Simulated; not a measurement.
CuSe, a known structure type with other elements, at an estimated volume

```
Cu Se
1.0
     2.83841    2.11186    0.00000
     2.83841   -2.11186    0.00000
     0.92584    0.00000   -6.14905
Cu Se
2 2
Direct
  0.50000 0.00000 0.00000
  0.00000 0.50000 0.50000
  0.45170 0.54830 0.75000
  0.54830 0.45170 0.25000
```

The numbers come from plane-wave PAW DFT: r2SCAN, no spin polarisation, 500 eV, 9×9×5 Γ-centred k points, fermi-dirac occupations (width 0.1 eV). Nothing was relaxed.

**Question.** Is the cell too large or too small?

**Answer.** The pressure is 6.4 GPa (compression positive), so with the atoms held at these fractions the cell would first expand. The principal stresses 5.6, 6.7, 7.0 GPa differ, so its shape would change too.

**Question.** How is the charge shared?

**Answer.** Bader charges in e: Cu +0.49, Se -0.49. In the mean Cu gives up most and Se takes most.

**Question.** What do density and ELF say about some of the short contacts?

**Answer.** Cu–Se at 2.32 Å: least valence density 0.55 e/Å³ and ELF 0.33 there. These are pseudo-fields; inside the PAW spheres they differ from the all-electron ones.

**Question.** What happens at the Fermi level?

**Answer.** It is a metal, with about 1.5 states/eV a cell as the mean within 0.25 eV of the Fermi level, mostly Se p (61 %) and Cu d (31 %).

**Question.** Where is the largest force?

**Answer.** The largest is on Se3 (and as large on other atoms): 0.43 eV/Å, components (0.00, -0.43, 0.00). It makes 123° with the line to a nearest neighbour, Cu1 at 2.32 Å.

Origin: a known structure type with other elements, at an estimated volume, so it need not be a known compound. Caveats: many states at the Fermi level without spin polarisation, so a magnetic state may lie lower.

The run behind this (4 atoms in its input) took 77 s (wall time) on one thread (processor not recorded). The program was a development build.
